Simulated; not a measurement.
Theory: DFT PBE, scalar-relativistic, plane waves, PAW. All cells share a 420 eV cutoff and Γ-centred k meshes spaced at most about 0.3 Å⁻¹ (about 0.25 or finer for metals, 2π included). Spin is collinear in cells that carry moments; the others ran without spin or lost their moments.

These are static total energies at zero pressure.

Task: Order these relaxed structures of Sc2AlAs3 by energy, lowest first, with the energy over the lowest of them.
A. (parallel moments up to 0.5 μB) Space group P6/mmm (No. 191), hexagonal, a = 5.062 Å, c = 5.492 Å. Sc is surrounded by 2 As at 2.75 Å, 3 As at 2.92 Å and 3 Sc at 2.92 Å; Al is surrounded by 2 As at 2.75 Å and 6 As at 2.92 Å; around As on a site of symmetry -6m2 lie 2 Sc at 2.75 Å, 3 Al at 2.92 Å and 3 As at 2.92 Å; As on a site of symmetry 6/mmm is surrounded by 2 Al at 2.75 Å and 6 Sc at 2.92 Å.
B. (no moments) Space group P-6m2 (No. 187), hexagonal, a = 5.280 Å, c = 5.826 Å. Sc is surrounded by 2 Sc at 2.85–2.97 Å, 6 As at 3.00 Å and 3 Al at 3.39 Å; Al has 6 As at 3.28 Å and 6 Sc at 3.39 Å; As is surrounded by 4 As at 2.62–2.66 Å, 4 Sc at 3.00 Å and 2 Al at 3.28 Å.
C. (no moments) Space group P4/mmm (No. 123), tetragonal, a = 4.983 Å, c = 7.908 Å. Sc is surrounded by 1 As at 2.47 Å, 4 As at 2.90 Å and 1 Sc at 2.97 Å; Al is surrounded by 4 As at 2.49 Å; around As on a site of symmetry mmm lie 2 Al at 2.49 Å and 4 Sc at 2.90 Å; As on a site of symmetry 4/mmm is surrounded by 2 Sc at 2.47 Å.

Result: A (0 meV/atom), C (52 meV/atom), B (270 meV/atom). Counting As atoms around Al and Sc (those within 1.25 times the shortest such distance or 1.15 times the sum of covalent radii, 1.27 where that leaves under three; a plus sign parts nearer from farther groups; the shortest distance is added where it exceeds 1.18 times the sum of covalent radii): A has Sc 5, Al 8; C has Sc 1+4, Al 4; B has Sc 6, Al 6 from 3.3 Å. All come from invented guesses. The lowest form computed isn't among them: it has space group P-4m2 (No. 115), 19.3 Å³/atom and lies 0.49 eV/atom below the best shown.

The magnetic state reached may not be the lowest. Cells relaxed within their symmetry can be saddle points. Some structure types and database cells were kept out of the candidates from the start, so a known form may be missing.
